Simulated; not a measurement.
Input file:

```yaml
crystal:
  lattice:
    - [0.0, 5.43, 5.43]
    - [5.43, 0.0, 5.43]
    - [5.43, 5.43, 0.0]
  atoms:
    - { symbol: Si, position: [0.0, 0.0, 0.0] }
    - { symbol: Si, position: [0.125, 0.125, 0.125] }
    - { symbol: Si, position: [0.0, 0.0, 0.5] }
    - { symbol: Si, position: [0.125, 0.125, 0.625] }
    - { symbol: Si, position: [0.0, 0.5, 0.0] }
    - { symbol: Si, position: [0.125, 0.625, 0.125] }
    - { symbol: Si, position: [0.0, 0.5, 0.5] }
    - { symbol: Si, position: [0.125, 0.625, 0.625] }
    - { symbol: Si, position: [0.5, 0.0, 0.0] }
    - { symbol: Si, position: [0.625, 0.125, 0.125] }
    - { symbol: Si, position: [0.5, 0.0, 0.5] }
    - { symbol: Si, position: [0.625, 0.125, 0.625] }
    - { symbol: Si, position: [0.5, 0.5, 0.0] }
    - { symbol: Si, position: [0.625, 0.625, 0.125] }
    - { symbol: Si, position: [0.5, 0.5, 0.5] }
    - { symbol: Si, position: [0.625, 0.625, 0.625] }
    - { symbol: H, position: [0.7620615, 0.2355993, 0.7505516], spin: 1.0 }
magnetization:
  spin_polarized: true
basis:
  ecutwfc: 420.0
kpoints:
  mp_grid: { grid: [2, 2, 2] }
hamiltonian:
  xc: lda
scf:
  occupations: { method: fermi_dirac, width: 0.05 }
  lower_state_search: "off"
relax:
  f_tol: 0.03
  max_steps: 60
  adjacent_minimum: "off"
output:
  write_density: true
  write_potential: true
  elf: true
  volumetric_format: npy
```

Command:

```bash
$ dft run input.yaml --threads 2 --pin off --max-ram 5120MiB --backend cpu --events-out ev --progress --plain --runs-dir out
```

Hardware: 2 threads of INTEL(R) XEON(R) PLATINUM 8581C CPU @ 2.30GHz (Emerald Rapids), on a shared host.

Task: Roughly how long does this run take, and how much memory?

Result: 70 s, with a peak of 0.74 GiB, for 10 ionic steps.
